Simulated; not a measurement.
Trial structures of KPd₂Se₂I: starts and ends

Theory: DFT PBE, scalar-relativistic, plane waves, PAW. All cells share a 420 eV cutoff and Γ-centred k meshes spaced about 0.3 Å⁻¹ or finer (0.25 for metals, 2π included). No spin polarisation in the final relaxations.

Each guess was relaxed in cell and atoms at zero pressure, within the symmetry of its start. Temperature and zero-point effects are left out. Coordination counts I or Se atoms around K and Pd (for each partner element, those within 1.25 times its shortest distance or 1.15 times the sum of covalent radii, where it is the nearest in units of that sum or under 1.3; a plus sign parts groups by distance over the sum of covalent radii; a slash parts the counts of unlike sites).

```csv
guess,made from,start group,V start (Å³/atom),end group,V end (Å³/atom),coordination at the end,gap on mesh (eV),E over the lowest end (meV/atom)
1,Ba2IBrF2 type,P4mm,27.0,P4mm,29.7,"K 4+4, Pd 4/5",0,28
2,CeB2Rh2C type,I4/mmm,24.8,I4/mmm,28.7,"K 4, Pd 5",0,0
3,GeTePb2Se2 type,P3m1,28.4,P3m1,26.3,"K 6, Pd 3/4",0,128
4,CeB2Ir2Rh type,Cmmm,26.3,Cmmm,32.8,"K 4, Pd 4",0,40
5,SrEuP2Pt2 type,P-3m1,27.9,?,?,?,?,?
6,KNa2BN2 type,I4/mmm,25.0,I4/mmm,39.7,"K 4, Pd 4",0,55
```

Guess 5 as it starts:

```xyz
6
Lattice="4.4853 0.0000 0.0000 -2.2427 3.8844 0.0000 0.0000 0.0000 9.5973" Properties=species:S:1:pos:R:3 pbc="T T T"
K     0.0000    0.0000    4.7987
Pd    2.2427    1.2948    2.3370
Pd    0.0000    2.5896    7.2604
Se    2.2427    1.2948    7.3182
Se    0.0000    2.5896    2.2792
I     0.0000    0.0000    0.0000
```

Task: Predict the end of this guess and its energy over the lowest end.

Result: It ends in space group P-3m1 (No. 164), with a = 4.031 Å, c = 10.439 Å, 24.5 Å³/atom and no gap. It lies 140 meV/atom over the lowest end, above guess 3 and so the highest of the set. Counting I or Se atoms around K and Pd, this end has K 6, Pd 6 and the lowest (guess 2) has K 4, Pd 5.

Space group P-3m1 (No. 164). a = 4.031 Å, b = 4.031 Å, c = 10.439 Å, α = 90.00°, β = 90.00°, γ = 120.00°
| atom | site | symmetry | x | y | z |
| --- | --- | --- | --- | --- | --- |
| K | 1b | -3m. | 0.0000 | 0.0000 | 0.5000 |
| Pd | 2d | 3m. | 0.6667 | 0.3333 | 0.1712 |
| Se | 2d | 3m. | 0.6667 | 0.3333 | 0.7263 |
| I | 1a | -3m. | 0.0000 | 0.0000 | 0.0000 |

The zero of energy is the elements' standard structures at the same level; no fitted shifts are applied.

Task: Is the lowest end bound against the elements?

Result: Yes: its formation energy is −0.54 eV/atom. It lies below the elements, which doesn't yet make it stable against other compounds or structures.

For metals, differences of a few meV/atom aren't resolved. No dispersion correction is applied, so the spacing and binding between layers, chains or molecules are poorly described (Cmmm, I4/mmm at 39.7 Å³/atom, P3m1), and this can change margins and order among such cells. These runs have no spin–orbit coupling, which can matter for I. The reference forms of I and Se are held partly by dispersion forces, which this level lacks. Cells relaxed within their symmetry can be saddle points; a later kick test found a lower structure for KPd2Se2I I4/mmm. A lower structure may well exist outside this small set. Some candidate types were left out of the draw beforehand, so a known form may be missing.

Timing: 12 of the runs behind this (inputs of 6 atoms; 1 unconverged or failed) lasted 25 s to 8.5 min of wall time each (median 52 s), on one thread of Intel Xeon 6975P-C (Granite Rapids). Launch command: `dft run input.yaml --threads 1 --pin off --max-ram 2560MiB --backend cpu --events-out ev --progress --plain --runs-dir out`. The hosts were shared with other jobs. The program was a development build.
